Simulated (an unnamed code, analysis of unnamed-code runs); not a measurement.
## A defect in a sheet: V_O (site 2) in monolayer VBiO4

We look for the structure, spin, formation energy and gap states of neutral V_O (site 2) in monolayer VBiO4. Model: a cell of 48 host atoms with 1 O taken out.

Method: plane-wave PAW DFT, PBE; supercells relaxed in a periodic cell with vacuum, the primitive cell and the final single points with the Coulomb interaction cut along the normal, in the unnamed code.

## Step 1: Set-up

The cell holds 47 atoms: 8 V, 8 Bi and 31 O. Its edges and angles: a = 9.889 Å, b = 10.779 Å, c = 36.000 Å, α = 90.0°, β = 90.0°, γ = 88.9°. It derives from VBiO4 (VBiO4 monolayer (from C2/c)), repeated 2×2×1. Vacuum lies along c. Nearest the centre at fractional (0.576, 0.392, 0.435): V36 at 1.66 Å, Bi28 at 2.52 Å, O24 at 2.74 Å, O5 at 2.78 Å, O41 at 2.82 Å, O33 at 2.97 Å, O12 at 3.44 Å, O29 at 3.47 Å.

Coordinates:

```xyz
47
Lattice="9.8879 0.1304 0.0000 0.0649 10.7786 0.0000 0.0000 0.0000 36.0000" Properties=species:S:1:pos:R:3
V     0.0000    0.0000   16.5852
V     4.9602    2.7598   19.4148
Bi    2.4720    0.0326   19.2809
Bi    2.4882    2.7273   16.7191
O     3.6808    4.5706   17.5107
O     1.2956    0.8839   17.5107
O     4.2178    3.9124   20.3580
O     0.7586    1.5421   20.3580
O     1.3118    3.5786   18.4893
O     3.6646    1.8759   18.4893
O     0.7748    4.2367   15.6420
O     4.2016    1.2178   15.6420
V     0.0324    5.3893   16.5852
V     4.9926    8.1492   19.4148
Bi    2.5044    5.4219   19.2809
Bi    2.5206    8.1166   16.7191
O     3.7132    9.9599   17.5107
O     1.3280    6.2732   17.5107
O     4.2503    9.3017   20.3580
O     0.7910    6.9314   20.3580
O     1.3443    8.9679   18.4893
O     3.6970    7.2652   18.4893
O     0.8072    9.6260   15.6420
O     4.2340    6.6071   15.6420
V     4.9439    0.0652   16.5852
V     9.9041    2.8250   19.4148
Bi    7.4159    0.0978   19.2809
Bi    7.4321    2.7924   16.7191
O     8.6247    4.6358   17.5107
O     6.2395    0.9491   17.5107
O     9.1618    3.9776   20.3580
O     5.7025    1.6073   20.3580
O     6.2558    3.6438   18.4893
O     8.6085    1.9411   18.4893
O     9.1455    1.2830   15.6420
V     4.9764    5.4545   16.5852
V     9.9365    8.2143   19.4148
Bi    7.4484    5.4871   19.2809
Bi    7.4646    8.1818   16.7191
O     8.6572   10.0251   17.5107
O     6.2720    6.3384   17.5107
O     9.1942    9.3669   20.3580
O     5.7349    6.9966   20.3580
O     6.2882    9.0331   18.4893
O     8.6409    7.3304   18.4893
O     5.7512    9.6912   15.6420
O     9.1780    6.6723   15.6420
```

The cell's shortest repeat is 9.9 Å.

## Step 2: The perfect sheet

One layer is cut from the bulk crystal and relaxed, atoms and in-plane cell, with the Coulomb interaction cut along the normal so that the layer doesn't feel its images.

Contents of cell/input.yaml:

```yaml
crystal:
  lattice:
    - [5.0898, 0.0, 0.0]
    - [-0.035079, 5.193382, 0.0]
    - [0.0, 0.0, 28.662504]
  atoms:
    - { symbol: V, position: [0.0, 0.0, 0.4510279] }
    - { symbol: V, position: [1.0, 0.5, 0.5489721] }
    - { symbol: Bi, position: [0.5, 0.0, 0.5475438] }
    - { symbol: Bi, position: [0.5, 0.5, 0.4524562] }
    - { symbol: O, position: [0.7423, 0.8535, 0.4829414] }
    - { symbol: O, position: [0.2577, 0.1465, 0.4829414] }
    - { symbol: O, position: [0.869, 0.7394, 0.5813346] }
    - { symbol: O, position: [0.131, 0.2606, 0.5813346] }
    - { symbol: O, position: [0.2577, 0.6465, 0.5170586] }
    - { symbol: O, position: [0.7423, 0.3535, 0.5170586] }
    - { symbol: O, position: [0.131, 0.7606, 0.4186654] }
    - { symbol: O, position: [0.869, 0.2394, 0.4186654] }
  periodic: [true, true, false]
basis:
  ecutwfc: 420
  xc_grid: 2
hamiltonian:
  xc: pbe
kpoints:
  mp_grid: { grid: [7, 7, 1] }
scf:
  occupations: { method: fermi_dirac, width: 0.02 }
  max_iter: 100
relax:
  f_tol: 0.005
  max_steps: 60
  cell: {}
output:
  forces: true
checkpoint:
  write: "../cell.run"
  compress: false
  write_wavefunctions: false
  write_every: 100000
```

The run is started by

```sh
$ dft run input.yaml --threads 4 --pin off --max-ram 9420MiB --backend cpu --events-out ev --progress --plain --runs-dir out
```

Numbers of over 12 decimals in the logs are rounded to 6 here.

Output:

```text
[... repeated set-up lines and file paths are left out, and long positions are rounded to six places ...]
Warning: crystal.periodic: the lattice vector that does not repeat stood 0.000° off the slab's normal, 28.663 Å along it as the deck builds it. [...]
crystal.periodic: the lattice vector that does not repeat stood 0.000° off the slab's normal, 28.663 Å along it as the deck builds it. [...]
Engine: dft, aarch64-unknown-linux-gnu
Pseudopotentials: kind: paw
Pseudopotential: V, paw, valence charge 13, recommended cutoff 420 eV (normal), V.paw
Pseudopotential: Bi, paw, valence charge 15, recommended cutoff 420 eV (normal), Bi.paw
Pseudopotential: O, paw, valence charge 6, recommended cutoff 420 eV (normal), O.paw
Functional definition: PBE
  parameter kappa = 0.804
  parameter beta = 0.066725
  exchange = pbe_x(kappa = kappa, mu = beta*pi^2/3)
  correlation = pbe_c(beta = beta)
Crystal: 12 atoms, lattice volume = 875.603 Å³
Basis set: ecut = 420 eV, 17119 PW (Γ), exchange–correlation on 72×72×450 points (8 copies of the dense FFT grid, shifted against one another)
Bands: 64, of which v1, the nominal top of the filled ones, is band 52 counted from 1 (51 counted from 0)
Symmetry: 4 space group operations
Space group: P2/c (ITA 13), of the structure as read, at distance tolerance 9.6e-5 Å
k-points: 25 of 49
Non-local potential: V, projectors of the file, l = 0: 3, l = 1: 2, l = 2: 3, l = 3: 1
Non-local potential: Bi, projectors of the file, l = 0: 2, l = 1: 2, l = 2: 2, l = 3: 2
Non-local potential: O, projectors of the file, l = 0: 2, l = 1: 2, l = 2: 1
PAW form: soft (Blöchl's): semilocal exchange-correlation on the pseudo side does not see the compensation charge
PAW one-centre angular grid: V, 590 points (default); XC on 64 Gauss nodes
PAW one-centre angular grid: Bi, 590 points (default); XC on 64 Gauss nodes
PAW one-centre angular grid: O, 110 points (default); XC on 64 Gauss nodes
Initial density: superposition of atomic densities (neutral atoms: chi_scale 0, normalization atom), corrected by the library's trained network
Initial wavefunctions: pseudopotential atomic-orbital guess
Functional: x = pbe(κ = 0.804, μ = 0.219515), c = pbe(β = 0.066725)
SCF iter   1: F=—  HF=-35160.115148 eV  |F-HF|=—  |Δ(HF+E_count)|=         —  Δρ=2.27e-3  dr2=4.88e-2  ethr=1.77e-3  ⟨swp⟩=10.2  Hψ=8448  notcnv=0  defer=6
preconditioner: auto → Resta (q_TF=auto, 1.913 Å⁻¹)  ε∞=1.7  [insulator: Δε(μ)=2.793 eV  Ē_g=13.867 eV  σ=0.020 eV  W_gap=1.00  n_scr=116 (ndim 8)  ℏωp=11.8 eV  f_vac=0.780  D(μ)=0.00/eV (n_scr^D=0)  ε∞_Penn≈1.7  vacuum switching on, ρ_ref=1.4e-2 e/Å³]
[...]
basis re-selected at this cell: Δ(F+E_penalty+E_count) = -1.212e-3 eV, ΔP = +0.003 N/m vs the last step (what re-selecting the basis moved, of the pressure what is left beyond the Pulay correction that the steps carried, after the strain that the cell walked [...]
SCF converged after 8 iterations
Free energy (F): -35160.474055 eV
Harris-Foulkes:  -35160.474055 eV  (|F-HF|=2.92e-9)
Internal energy: -35160.474055 eV  (E = F + TS)
E sigma→0 (E₀):  -35160.474055 eV
Fermi energy:    -6.095833 eV
--- Per-component energies (eV) ---
  E_band       = -2322.316801
  E_kinetic    = 2665.863773
  E_local      = -246261.749700  (includes V_loc(G=0)·N_el)
  E_nonlocal   = 1412.586132
  E_hartree    = 121237.209495
  E_xc         = -1151.955275
  E_vxc        = -1368.830734  (∫ρ·V_xc dr)
  E_paw        = -24809.552847  (= ΣΔE_a)
  E_vpaw       = -1244.624254  (= ΣTr[D̂ρ^β])
  E_aug_tail   = 0.019026  (compensation charges beyond the density's cutoff)
  E_ewald      = 111747.105341
  E_smearing   = -0.000000  (= −TS)
  E_closure    = 0.000000  (closes the sum)
  Σ components = -35160.474055   (vs F -35160.474055, Δ=0.00e0)
--- Forces (eV/Å), atoms counted from 1 ---
  atom   1  V      0.00000000     0.00000000    -0.00318705
  atom   2  V      0.00000000     0.00000000     0.00318705
  atom   3  Bi    -0.00000000     0.00000000    -0.00058816
  atom   4  Bi     0.00000000     0.00000000     0.00058816
  atom   5  O     -0.00081248    -0.00077216     0.00110377
  atom   6  O      0.00081248     0.00077216     0.00110377
  atom   7  O      0.00060071    -0.00054026    -0.00032114
  atom   8  O     -0.00060071     0.00054026    -0.00032114
  atom   9  O      0.00081248     0.00077216    -0.00110377
  atom  10  O     -0.00081248    -0.00077216    -0.00110377
  atom  11  O     -0.00060071     0.00054026     0.00032114
  atom  12  O      0.00060071    -0.00054026     0.00032114
  max |Σ_I F_I| component: 1.08e-19 eV/Å
--- 2D stress c σ (N/m, compression-positive) ---
       -0.008895       0.005369       0.000000
        0.005369       0.018261       0.000000
        0.000000       0.000000       0.000000
  P = ½ c Tr σ = 0.0047 N/m
--- Relaxed structure (14 steps of the walk, 13 accepted, 2 SCFs on fresh bases) ---
  F+E_penalty+E_count = -35160.47405481 eV   max|allowed force component| = 3.187e-3 eV/Å   (the final SCF, on the basis selected at the relaxed cell)
  cell:  # Å, volume = 882.5275 Å³
    - [4.943942, 0.065189, 0.0]
    - [0.032441, 5.389312, 0.0]
    - [0.0, 0.0, 33.125013]
  atoms:
    - { symbol: V, position: [1.0599660791294681e-19, 4.410184133144121e-19, 0.389931] }
    - { symbol: V, position: [1.0, 0.500000, 0.475352] }
    - { symbol: Bi, position: [0.5, 1.734723475976807e-18, 0.471310] }
    - { symbol: Bi, position: [0.500000, 0.500000, 0.393972] }
    - { symbol: O, position: [0.738996, 0.839141, 0.417871] }
    - { symbol: O, position: [0.261004, 0.160859, 0.417871] }
    - { symbol: O, position: [0.848432, 0.715699, 0.503825] }
    - { symbol: O, position: [0.151568, 0.284301, 0.503825] }
    - { symbol: O, position: [0.261004, 0.660859, 0.447412] }
    - { symbol: O, position: [0.738996, 0.339141, 0.447412] }
    - { symbol: O, position: [0.151568, 0.784301, 0.361458] }
    - { symbol: O, position: [0.848432, 0.215699, 0.361458] }
```

Wall time 4.9 min (4 threads of Arm Neoverse V2, shared host); peak memory 2.2 GiB; 19 min of CPU time.

The in-plane vectors went from 5.090 and 5.194 Å, as in the bulk, to 4.944 and 5.389 Å; the layer is 4.72 Å thick between its outer atoms.

## Step 3: Does the sheet stay flat and symmetric?

The defect-free supercell is relaxed from atoms displaced by 0.08 Å at random. A buckling or a charge-density wave of the sheet itself would otherwise be counted to the defect.

Contents of pristine.relax/input.yaml:

```yaml
crystal:
  lattice:
    - [9.8878837298, 0.1303770055, 0.0]
    - [0.0648828088, 10.7786239431, 0.0]
    - [0.0, 0.0, 17.0]
  atoms:
    - { symbol: V, position: [0.0, 0.0, 0.4167771298] }
    - { symbol: V, position: [0.5, 0.25, 0.5832228702] }
    - { symbol: Bi, position: [0.25, 0.0, 0.5753477136] }
    - { symbol: Bi, position: [0.25, 0.25, 0.4246522864] }
[... 38 atom lines left out ...]
    - { symbol: O, position: [0.9242162339, 0.8578493129, 0.6387032102] }
    - { symbol: O, position: [0.5757837661, 0.6421506871, 0.6387032102] }
    - { symbol: O, position: [0.6305018672, 0.8304293291, 0.5287803277] }
    - { symbol: O, position: [0.8694981328, 0.6695706709, 0.5287803277] }
    - { symbol: O, position: [0.5757837661, 0.8921506871, 0.3612967898] }
    - { symbol: O, position: [0.9242162339, 0.6078493129, 0.3612967898] }
basis:
  ecutwfc: 420
  xc_grid: 2
hamiltonian:
  xc: pbe
kpoints:
  mp_grid: { grid: [1, 1, 1] }
scf:
  occupations: { method: fermi_dirac, width: 0.01 }
  max_iter: 100
output:
  forces: true
relax:
  f_tol: 0.015
  max_steps: 100
  random_displacement: { amplitude: 0.08, seed: 1404 }
```

Output:

```text
[...]
Crystal: 48 atoms, lattice volume = 1811.678 Å³
Basis set: ecut = 420 eV, 35393 PW (Γ), exchange–correlation on 144×150×240 points (8 copies of the dense FFT grid, shifted against one another)
Bands: 256, of which v1, the nominal top of the filled ones, is band 208 counted from 1 (207 counted from 0)
Symmetry: 1 space group operations
k-points: 1
[...]
SCF iter   1: F=—  HF=-140638.752935 eV  |F-HF|=—  |Δ(HF+E_count)|=         —  Δρ=3.52e-3  dr2=2.85e-1  ethr=1.77e-3  ⟨swp⟩=7.0  Hψ=1074  notcnv=0  defer=32
[...]
SCF iter   9: F=-140638.734237 eV  HF=-140638.734234 eV  |F-HF|=2.96e-6  |Δ(HF+E_count)|=   2.41e-6  Δρ=1.65e-5  dr2=3.70e-6  ethr=1.35e-9  ⟨swp⟩=3.0  Hψ=875  notcnv=0
SCF 1 converged in 9 iterations: F = -140638.734237 eV  dr2 = 3.70e-6
[...]
- { symbol: O, position: [0.075225, 0.392805, 0.361257] }
    - { symbol: O, position: [0.425196, 0.109173, 0.361286] }
    - { symbol: V, position: [0.000172, 0.500911, 0.416689] }
    - { symbol: V, position: [0.500098, 0.750921, 0.583016] }
    - { symbol: Bi, position: [0.250142, 0.500868, 0.575256] }
    - { symbol: Bi, position: [0.250144, 0.750853, 0.424457] }
[...]
- { symbol: V, position: [0.500231, 0.000956, 0.416673] }
    - { symbol: V, position: [1.000177, 0.250929, 0.583023] }
    - { symbol: Bi, position: [0.750136, 0.000862, 0.575325] }
    - { symbol: Bi, position: [0.750101, 0.250834, 0.424537] }
[...]
- { symbol: V, position: [0.500041, 0.501111, 0.416696] }
    - { symbol: V, position: [1.000109, 0.750998, 0.583077] }
    - { symbol: Bi, position: [0.750229, 0.500845, 0.575249] }
    - { symbol: Bi, position: [0.750247, 0.750889, 0.424511] }
[...]
- { symbol: O, position: [0.630996, 0.831206, 0.528603] }
    - { symbol: O, position: [0.869454, 0.670616, 0.528537] }
    - { symbol: O, position: [0.575427, 0.892873, 0.361282] }
    - { symbol: O, position: [0.925045, 0.609122, 0.361339] }
[key lines of the parts left out:]
SCF converged after 9 iterations
Free energy (F): -140641.858465 eV
Fermi energy:    -0.691485 eV
```

It took 56 s on 4 threads; peak memory 1.8 GiB.

At the zone centre alone the symmetric supercell lies within 1 meV an atom of the primitive cell's dense mesh.

It ends 0.002 eV below the symmetric cell, so the symmetric sheet is kept as the host.

## Step 4: Band edges against the vacuum level

With the interaction cut along the normal, the potential far from the sheet is the zero of energy, so band edges and defect states of different cells share one scale, as long as a cell has no dipole along the normal.

Contents of host/input.yaml:

```yaml
crystal:
  lattice:
    - [4.9439418649, 0.0651885027, 0.0]
    - [0.0324414044, 5.3893119716, 0.0]
    - [0.0, 0.0, 36.0]
  atoms:
    - { symbol: V, position: [0.0, 0.0, 0.4607003113] }
    - { symbol: V, position: [1.0, 0.5, 0.5392996887] }
    - { symbol: Bi, position: [0.5, 0.0, 0.5355808647] }
    - { symbol: Bi, position: [0.5, 0.5, 0.4644191353] }
    - { symbol: O, position: [0.7389962656, 0.8391413417, 0.4864092897] }
    - { symbol: O, position: [0.2610037344, 0.1608586583, 0.4864092897] }
    - { symbol: O, position: [0.8484324679, 0.7156986257, 0.5654987381] }
    - { symbol: O, position: [0.1515675321, 0.2843013743, 0.5654987381] }
    - { symbol: O, position: [0.2610037344, 0.6608586583, 0.5135907103] }
    - { symbol: O, position: [0.7389962656, 0.3391413417, 0.5135907103] }
    - { symbol: O, position: [0.1515675321, 0.7843013743, 0.4345012619] }
    - { symbol: O, position: [0.8484324679, 0.2156986257, 0.4345012619] }
  periodic: [true, true, false]
basis:
  ecutwfc: 420
  xc_grid: 2
hamiltonian:
  xc: pbe
kpoints:
  mp_grid: { grid: [2, 2, 1] }
  band_path: { path: [VBM, CBM], npoints: 1 }
scf:
  occupations: { method: fixed }
  max_iter: 100
output:
  forces: true
  eigenvalues: true
  write_potential: true
  volumetric_format: npy
```

Output:

```text
[...]
Crystal: 12 atoms, lattice volume = 959.124 Å³
Basis set: ecut = 420 eV, 18703 PW (Γ), exchange–correlation on 72×80×486 points (8 copies of the dense FFT grid, shifted against one another)
Bands: 64, of which v1, the nominal top of the filled ones, is band 52 counted from 1 (51 counted from 0)
Symmetry: 4 space group operations
[...]
k-points: 4
[...]
SCF iter   1: F=—  HF=-35160.466223 eV  |F-HF|=—  |Δ(HF+E_count)|=         —  Δρ=2.47e-3  dr2=7.43e-2  ethr=1.77e-3  ⟨swp⟩=7.2  Hψ=1210  notcnv=0  defer=40
[...]
SCF iter   9: F=-35160.463628 eV  HF=-35160.463628 eV  |F-HF|=9.74e-9  |Δ(HF+E_count)|=   2.42e-7  Δρ=2.42e-6  dr2=3.43e-8  ethr=9.62e-11  ⟨swp⟩=28.8  Hψ=3134  notcnv=0
SCF 1 converged in 9 iterations: F = -35160.463628 eV  dr2 = 3.43e-8
[...]
NSCF: frozen V_eff on 20 k-points
[...]
WARN: The output density's exchange-correlation potential varies sharply where the density is thin. Do not read a vacuum level from v_tot or v_xc, or from such a field of the output density. [...]
SCF converged after 9 iterations
Free energy (F): -35160.463628 eV
[...]
Internal energy: -35160.463628 eV  (E = F + TS)
E sigma→0 (E₀):  -35160.463628 eV
Fermi energy:    -7.418510 eV
[...]
--- Forces (eV/Å), atoms counted from 1 ---
  atom   1  V      0.00000000    -0.00000000    -0.08880252
  atom   2  V      0.00000000     0.00000000     0.08880252
  atom   3  Bi    -0.00000000     0.00000000     0.01516560
  atom   4  Bi    -0.00000000     0.00000000    -0.01516560
  atom   5  O     -0.03017711    -0.00931419     0.02430335
  atom   6  O      0.03017711     0.00931419     0.02430335
  atom   7  O      0.02851355    -0.01753591    -0.03468797
  atom   8  O     -0.02851355     0.01753591    -0.03468797
  atom   9  O      0.03017711     0.00931419    -0.02430335
  atom  10  O     -0.03017711    -0.00931419    -0.02430335
  atom  11  O     -0.02851355     0.01753591     0.03468797
  atom  12  O      0.02851355    -0.01753591     0.03468797
  max |Σ_I F_I| component: 1.73e-17 eV/Å
--- Band table (eV) ---
[...]
[... further k-points left out ...]
```

It took 52 s on 4 threads; peak memory 1.8 GiB.

The band edges were searched for over the zone, on the density of this mesh. The valence top lies 7.42 eV and the conduction bottom 4.82 eV below the vacuum level: a gap of 2.60 eV.

(Part 1 of 3 ends here.)

[Logs are printed without paths, hosts, clocks, repeated set-up lines and the standing remarks that a program may print on its own settings, such as how far it seeks lower states.]

[Hosts, paths, dates, database ids (printed as entryN), source tags and the programs' standing remarks are cut or masked in the printed files.]

[Maps of the electrostatic potential energy from the unnamed code leave out the sawtooth potential of an applied field or a dipole correction, so their vacuum need not be flat.]
